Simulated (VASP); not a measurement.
# From VASP inputs to the unnamed code: CdO (rocksalt)

INCAR

```
NSW = 0
ISMEAR = -1
IBRION = -1
LREAL = .FALSE.
ENCUT = 520
LWAVE = .FALSE.
LCHARG = .FALSE.
LASPH = .TRUE.
NELM = 120
ISIF = 2
GGA = PS
EDIFF = 1E-7
PREC = Accurate
SIGMA = 0.02
NBANDS = 16
```

KPOINTS

```
KPOINTS created by Atomic Simulation Environment
0
Gamma
10 10 10
0 0 0
```

KPOINTS_OPT

```
special points
6
Reciprocal
0.0000000000 0.0000000000 0.0000000000 1
0.5000000000 0.0000000000 0.5000000000 1
0.5000000000 0.2500000000 0.7500000000 1
0.3750000000 0.3750000000 0.7500000000 1
0.5000000000 0.5000000000 0.5000000000 1
0.6250000000 0.2500000000 0.6250000000 1
```

POSCAR

```
Cd O
 1.0000000000000000
    -0.0000000000000000    2.3530013810387858    2.3530013810387858
     2.3530013810387858   -0.0000000000000000    2.3530013810387858
     2.3530013810387858    2.3530013810387858   -0.0000000000000000
 Cd  O
   1   1
Cartesian
  0.0000000000000000  0.0000000000000000  0.0000000000000000
  2.3530013810387858  2.3530013810387858  2.3530013810387858
```

VASP ran with the recommended PBE PAW datasets (18 valence electrons in the cell).

Q: Translate these files to an unnamed-code input.

A: 

```yaml
crystal:
  lattice:
    - [0.0, 2.353001381, 2.353001381]
    - [2.353001381, 0.0, 2.353001381]
    - [2.353001381, 2.353001381, 0.0]
  atoms:
    - { symbol: Cd, position: [0.0, 0.0, 0.0] }
    - { symbol: O, position: [0.5, 0.5, 0.5] }
kpoints:
  mp_grid: { grid: [10, 10, 10] }
  band_path:
    path:
      - [0.0, 0.0, 0.0]
      - [0.5, 0.0, 0.5]
      - [0.5, 0.25, 0.75]
      - [0.375, 0.375, 0.75]
      - [0.5, 0.5, 0.5]
      - [0.625, 0.25, 0.625]
    npoints: 1
hamiltonian:
  xc: pbesol
scf:
  occupations: { method: fermi_dirac, width: 0.02 }
  n_extra_bands: 4
output:
  forces: true
  stress: true
  eigenvalues: true
```

Other inputs would serve too.

```json
{"": "gap between bands v and c", "VASP": "-0.54 eV (bands overlap: a metal)", "unnamed code": "-0.52 eV (bands overlap: a metal)"}
{"": "least direct gap", "VASP": "0.80 eV", "unnamed code": "0.85 eV"}
{"": "pressure", "VASP": "0.1 GPa", "unnamed code": "-1.4 GPa"}
```

Datasets and cutoffs are each program's own. VASP's cell holds 18 valence electrons and the unnamed code's 26. The unnamed code's stress includes a Pulay correction; VASP's doesn't.
